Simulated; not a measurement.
ZnO (zincblende) at its r2SCAN geometry. One HSE06 run serves as the base. The settings are then varied one at a time, some on purpose to values that make no sense. Doubtful ones may also carry a cap on iterations. All numbers are computed, and spin polarisation is off unless an edit sets a moment.

Base input:
```yaml
crystal:
  lattice:
    - [0.0, 2.2763938208, 2.2763938208]
    - [2.2763938208, 0.0, 2.2763938208]
    - [2.2763938208, 2.2763938208, 0.0]
  atoms:
    - { symbol: Zn, position: [0.0, 0.0, 0.0] }
    - { symbol: O, position: [0.25, 0.25, 0.25] }
kpoints:
  mp_grid: { grid: [4, 4, 4] }
hamiltonian:
  xc: hse06
scf:
  occupations: { method: fixed }
  n_extra_bands: 4
output:
  forces: true
  stress: true
  eigenvalues: true
  write_density: true
  write_potential: true
  elf: true
  volumetric_format: npy
```

Base results:
```
Basis set: ecut = 420 eV, 459 PW (Γ)
Symmetry: 24 space group operations
Space group: F-43m (ITA 216)
k-points: 8 of 64 (time reversal used)
Exchange kernel: α = 0.2500, screened, ω = 0.2079 Å⁻¹, Wigner–Seitz truncation, v(0) = 975.6274 eV·Å³, q-mesh 4×4×4
hybrid SCF converged: 2 outer / 11 inner (+3 warm-up)
Free energy (F): -3886.668960 eV
Fermi energy:    6.079159 eV
--- Stress (GPa, compression-positive) ---
        1.759295       0.000000       0.000000
        0.000000       1.759295       0.000000
        0.000000       0.000000       1.759295
  P = ⅓ Tr σ = 1.7593 GPa (17.593 kbar)
--- Band table (eV; the first three rows and the last of 8) ---
  k-point 0: bands = […, -0.7072, 0.4656, 0.4656, 6.0792, 6.0792, 6.0792, 8.5047, 21.7752, 21.7752, 21.7752]
  k-point 1: bands = […, -0.5549, 0.4645, 0.4645, 3.5136, 5.6569, 5.6569, 11.2081, 18.4876, 21.9329, 21.9329]
  k-point 2: bands = […, 0.1117, 0.5476, 0.5476, 0.9850, 5.2239, 5.2239, 13.6084, 16.0988, 21.3728, 21.3728]
  k-point 7: bands = […, 0.2024, 0.4523, 0.9631, 2.0280, 3.0384, 3.6548, 15.1081, 17.5576, 19.1903, 19.5382]
```
The gap over this mesh is 2.426 eV.

Command: `dft run input.yaml --threads 4 --pin off --max-ram 3686MiB --backend cpu --events-out ev --progress --plain --runs-dir out`.

Question: Predict the outcome of this edit.
```yaml
scf:
  exx: { max_outer_iter: 2 }
```

Answer: The cap isn't what ends this run: it converges, in 17 iterations in all (the base: 14). Energy, stress and gap stay within 1 meV an atom, 0.1 GPa and 0.005 eV of the base.

Question: Predict the outcome of this edit.
```yaml
hamiltonian:
  dispersion: d4
```

Answer: The free energy moves by -219 meV an atom, the mean stress by -3.2 GPa and the gap on the mesh by 0.000 eV (to 2.426). A pairwise correction adds to energy, forces and stress and leaves the bands alone.
```
hybrid SCF converged: 2 outer / 11 inner (+3 warm-up)
Free energy (F): -3887.107952 eV
Fermi energy:    6.079159 eV
--- Stress (GPa, compression-positive) ---
       -1.393990       0.000000       0.000000
        0.000000      -1.393990       0.000000
        0.000000       0.000000      -1.393990
  P = ⅓ Tr σ = -1.3940 GPa (-13.940 kbar)
```

Question: Predict the outcome of this edit.
```yaml
hamiltonian:
  xc: cam_b3lyp
```

Answer: The mean stress moves by -0.6 GPa and the gap on the mesh by +3.159 eV (to 5.585). It's another functional on the same cell, so totals aren't comparable.
Lines that differ from the base's log, and the results:
```
Exchange kernel: α = 0.1900 at short range, 0.6500 at long range (ω = 0.6236 Å⁻¹), several ranges, Wigner–Seitz truncation, v(0) = 2912.1882 eV·Å³, q-mesh 4×4×4
hybrid SCF converged: 2 outer / 11 inner (+4 warm-up)
Free energy (F): -3898.682913 eV
Fermi energy:    4.452872 eV
--- Stress (GPa, compression-positive) ---
        1.117595       0.000000       0.000000
        0.000000       1.117595       0.000000
        0.000000       0.000000       1.117595
  P = ⅓ Tr σ = 1.1176 GPa (11.176 kbar)
```

Question: What happens with this change?
```yaml
scf:
  occupations: { method: cold, width: 0.2 }
```

Answer: Energy, stress and gap stay within 1 meV an atom, 0.1 GPa and 0.005 eV of the base. The width is small against the gap, so it doesn't matter.

Question: Predict the outcome of this edit.
```yaml
hamiltonian:
  xc: { exchange: pbe, correlation: pbe, exx: { coeff: 0.75 } }
```

Answer: That is 75 % exact exchange, at all ranges, against HSE06's 25 % screened at 0.208 1/Å. The mean stress moves by -7.8 GPa and the gap on the mesh by +5.954 eV (to 8.379). Totals of different functionals aren't comparable.
```
hybrid SCF converged: 3 outer / 14 inner (+3 warm-up)
Free energy (F): -3887.478023 eV
Fermi energy:    2.143278 eV
--- Stress (GPa, compression-positive) ---
       -6.055794       0.000000       0.000000
        0.000000      -6.055794       0.000000
        0.000000       0.000000      -6.055794
  P = ⅓ Tr σ = -6.0558 GPa (-60.558 kbar)
```

Question: Predict the outcome of this edit.
```yaml
hamiltonian:
  xc: pbe0
```

Answer: The mean stress moves by -0.2 GPa and the gap on the mesh by +0.719 eV (to 3.144). It's another functional on the same cell, so totals aren't comparable.
Lines that differ from the base's log, and the results:
```
hybrid SCF converged: 2 outer / 11 inner (+3 warm-up)
Free energy (F): -3886.828991 eV
Fermi energy:    5.679468 eV
--- Stress (GPa, compression-positive) ---
        1.533714       0.000000       0.000000
        0.000000       1.533714       0.000000
        0.000000       0.000000       1.533714
  P = ⅓ Tr σ = 1.5337 GPa (15.337 kbar)
```

The stress of a hybrid is loosely converged in these runs.

The meshes of the hybrids are coarse, so their gaps aren't converged to the digits shown.

Time and hardware: 7 timed runs behind this (inputs of 2 atoms) needed 4.6 to 5.6 s of wall time each (median 4.9 s), on 4 threads (processor not recorded). For example: HSE06 single point, 4.9 s. The program was a development build.
